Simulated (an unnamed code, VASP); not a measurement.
SnS2 in VASP and in the unnamed code

```xyz
3
Lattice="0.0000 3.2483 3.2483 3.2483 0.0000 3.2483 3.2483 3.2483 0.0000" Properties=species:S:1:pos:R:3 pbc="T T T"
Sn    0.0000    0.0000    0.0000
S     1.6242    1.6242    1.6242
S     4.8725    4.8725    4.8725
```

Alike in both runs: functional PBE; k mesh 10 × 10 × 10; occupations fermi-dirac, width 0.05 eV; no spin polarisation.

The unnamed code relaxed the structure, and its values are those at the end. VASP's run is a single point on that final structure, the one shown.

|  | VASP | unnamed code |
| --- | --- | --- |
| version | VASP 6.6.1 | unnamed code |
| potentials or method | VASP PAW PBE potentials, release 64 (Sn_d, S) | PAW with the unnamed code's default frozen-core files, scalar-relativistic |
| plane-wave cutoff (eV) | 520 | 420 |
| valence electrons in the cell | 26 | 26 |

|  | VASP | unnamed code | unnamed code less VASP |
| --- | --- | --- | --- |
| pressure (GPa) | 0.0 | 0.0 | +0.05 |

How long it took:

|  | VASP | unnamed code |
| --- | --- | --- |
| wall time | not given | 20 s |
| run on | 1 core | 1 thread |
| processor | Intel Xeon Platinum 8488C (Sapphire Rapids) | not recorded |
| launch command | `mpirun -np 1 vasp_std > vasp.out` | `dft run input.yaml --threads 1 --pin off --max-ram 3072MiB --backend cpu --events-out ev --progress --plain --runs-dir out` |

Each run was timed once on a shared host, so it is rough. The unnamed code's time covers its whole relaxation, of 9 steps. The unnamed code was a development build.
